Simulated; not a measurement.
Bi started on an O site next to an O vacancy in α-quartz SiO2, 71 atoms, charge +2

All numbers come from an electronic-structure code (PAW, plane waves, no spin–orbit coupling) at the single k point (¼, ¼, ¼) without its symmetry partners. The atoms were relaxed with PBEsol in a fixed cell; other functionals are single points on those atoms unless said otherwise. The valence top and gap of the host come from its small cell on a dense mesh, with the band extrema sought between the mesh points, lined up by the mean potential, PBEsol gap 5.72 eV, HSE06 gap 7.67 eV. The charge correction uses an assumed dielectric constant of 4.5.

Cell: a = 9.902 Å, b = 9.902 Å, c = 10.886 Å, α = 90.00°, β = 90.00°, γ = 120.00°.

Nearest atoms after relaxation, from the placed atom (for vacancies from the middle of the vacant sites): O at 2.52 Å, Si at 2.67 Å, O at 2.67 Å, Si at 2.70 Å, O at 2.80 Å, Si at 3.18 Å, O at 3.20 Å, O at 3.22 Å.

Chemical potentials μ are those of reference phases of the elements at zero temperature by the same functional (the usual solids, diamond for C, grey Sn, and the molecules H2, N2, O2, F2, Cl2, Br2 and S8).

| functional | E(defect) − E(host) − Σ nμ + q·E_VBM (eV) | monopole (eV) | alignment (eV) | formation energy at E_F = VBM (eV) | moment (μB) | wall time, shared host |
| --- | --- | --- | --- | --- | --- | --- |
| PBEsol | 7.28 | 1.86 | 0.37 | 9.51 | 1.0 | 8.6 min on 7 threads of Neoverse-V2 (relaxation) |

(1) Estimate the formation energy and moment that HSE06 gives on these atoms.

HSE06 one-electron levels near the gap (the ten most localised at most), from the host's valence top, not corrected for the charge's images:

```
level (eV)  spin  filling  atoms sharing it  element of the atom with most weight
      0.30    up     1.00              10.8                                     O
      1.80    up     1.00               6.3                                    Bi
      2.05  down     1.00               5.9                                    Bi
      2.48    up     1.00               5.1                                    Bi
      4.09  down     0.00               4.8                                    Bi
      4.91    up     0.00               3.1                                    Bi
      5.14  down     0.00               3.1                                    Bi
      7.12    up     0.00               6.5                                    Si
      7.23  down     0.00               6.6                                    Si
      7.92    up     0.00               7.5                                    Bi
```

PBEsol tends to spread a hole over several anions where a hybrid would trap it on one, and single points on PBEsol atoms lack that distortion.

All elements are taken at their own reference at once; growth conditions shift these energies, within the limits that competing phases set.

One k point and a cell of this size can leave errors of several tenths of an eV in such numbers.

## Answers

(1) 7.97 eV at E_F = VBM (5.69 eV before the monopole term 1.86 eV and the alignment 0.42 eV), moment 1.0 μB.
